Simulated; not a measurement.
Structure optimisation: silver, diamond

These are results of DFT, PBE, plane waves (420 eV) with PAW, scalar-relativistic, not measurements.

k-point mesh 10×10×10, Fermi-Dirac smearing 0.1 eV, no spin polarisation. Cell and atoms relax.

Starting structure:

```xyz
2
Lattice="0.0000 2.8450 2.8450 2.8450 0.0000 2.8450 2.8450 2.8450 0.0000" Properties=species:S:1:pos:R:3 pbc="T T T"
Ag    0.7112    0.7112    0.7112
Ag    4.9787    4.9787    4.9787
```

Task: The pressure at the start is 17.1 GPa. By how much does the volume change?

Result: From 23.03 to 29.99 Å³ per atom, 30.2 %. The final cell has a = 6.214 Å.

Task: How much energy does the relaxation gain?

Result: 279.0 meV per atom.

The PBE relaxation behind this (2 atoms in its input) took 25 s on one thread (processor not recorded). The program was a development build.
